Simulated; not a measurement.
## Nb₂O₅ under strain: Quadrupolar parameters

The cell is a COD entry, relaxed with PBE at fixed cell and then changed (z stretched by 3 %, ions relaxed).

```
Nb O
1.0
     6.36500   -2.44000    0.00000
     6.36500    2.44000    0.00000
    -1.44372    0.00000    5.53037
Nb O
4 10
Direct
  0.38543 0.89609 0.74971
  0.10391 0.61457 0.75029
  0.61457 0.10391 0.25029
  0.89609 0.38543 0.24971
  0.44229 0.33938 0.52172
  0.66062 0.55771 0.97828
  0.55771 0.66062 0.47828
  0.33938 0.44229 0.02172
  0.72745 0.86109 0.87299
  0.13891 0.27255 0.62701
  0.27255 0.13891 0.12701
  0.86109 0.72745 0.37299
  0.10423 0.89577 0.75000
  0.89577 0.10423 0.25000
```

Sites (sets of like atoms) are named by element and the number of their first atom in this list.

Level of theory: DFT, PBE, plane waves and PAW, scalar-relativistic, 420 eV cutoff, Γ-centred 5×5×5 k-points, Fermi–Dirac smearing 0.02 eV.

Conventions: |V_zz| ≥ |V_yy| ≥ |V_xx|, η = (V_xx − V_yy)/V_zz, C_Q = eQV_zz/h. Directions are in the Cartesian axes of the cell vectors above, for the atom listed; none is given where the gradient is under 0.02 or η is above 0.95.

(1) What field gradients does the calculation give at each kind of site?

Answers

(1) 

```tsv
site	first atom	first shell	V_zz (10²¹ V/m²)	η	direction of V_zz (x, y, z)
Nb	1	6 O at 1.80–2.28 Å	-5.27	0.94	0.86 -0.09 -0.50
O5	5	2 Nb at 1.80–2.09 Å, angle 154°	1.34	0.77	-0.50 0.79 0.37
O9	9	3 Nb at 1.94–2.28 Å	-3.49	0.30	0.38 0.71 -0.59
O13	13	2 Nb at 1.92 Å, angle 138°	-2.26	0.81	-0.40 0.00 0.91
```

Without spin–orbit coupling (the program notes it for Nb) the gradients can shift by some per cent, and by up to a factor of two, as the program warns. Where η is near 1 the sign of V_zz means little.

The relaxation (7 steps) took 29 s of wall time (98 s of CPU time) and 0.92 GiB at its peak, on 4 threads of Intel Xeon Platinum 8488C (Sapphire Rapids) (x86_64; 16 cores open to the job, memory cap 8.0 GiB, no GPU), a shared host with a load of 0.3 a core.
